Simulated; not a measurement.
# VAs (Pm-3m): equation of state

How stiff is VAs in PBE, and what volume does it want? The cell is scaled to several volumes.

All numbers are computed with an electronic-structure code; they aren't measurements. Logs are shortened: lines on timing, memory, paths and dates and some standing lists are left out, and cuts for length are marked.

## (1) Starting point

The structure is cubic, space group Pm-3m (No. 221). Conventional cell: a = 3.068 Å, b = 3.068 Å, c = 3.068 Å, α = 90.00°, β = 90.00°, γ = 90.00°. V (site symmetry m-3m) is surrounded by 8 As at 2.66 Å. Around As (site symmetry m-3m) lie 8 V at 2.66 Å.

The cell was built by a generator and needn't be a form met in nature.

## (2) Equation of state, PBE, collinear spin, ferromagnetic start

Potentials or basis: all-electron LAPW, scalar-relativistic.

No new run: the results of the series are fitted here.

What came out:

| Property | Result |
| --- | --- |
| Equilibrium volume | 14.44 Å³/atom |
| Bulk modulus | 151 GPa |
| Pressure derivative of the bulk modulus | 4.5 |

Energy against volume, from the lowest point:
| volume (Å³/atom) | energy (meV/atom) |
| --- | --- |
| 13.574 | 27.46 |
| 13.863 | 11.75 |
| 14.152 | 2.83 |
| 14.441 | 0.00 |
| 14.729 | 2.62 |
| 15.018 | 10.14 |
| 15.307 | 22.05 |

Caveat: the starting moments weren't kept.

Timing: the PBE equation of state behind this (2 atoms in its input) took 3.4 min (wall time) on 2 threads of Arm Neoverse N1. The host was shared with other jobs. The program was a development build.
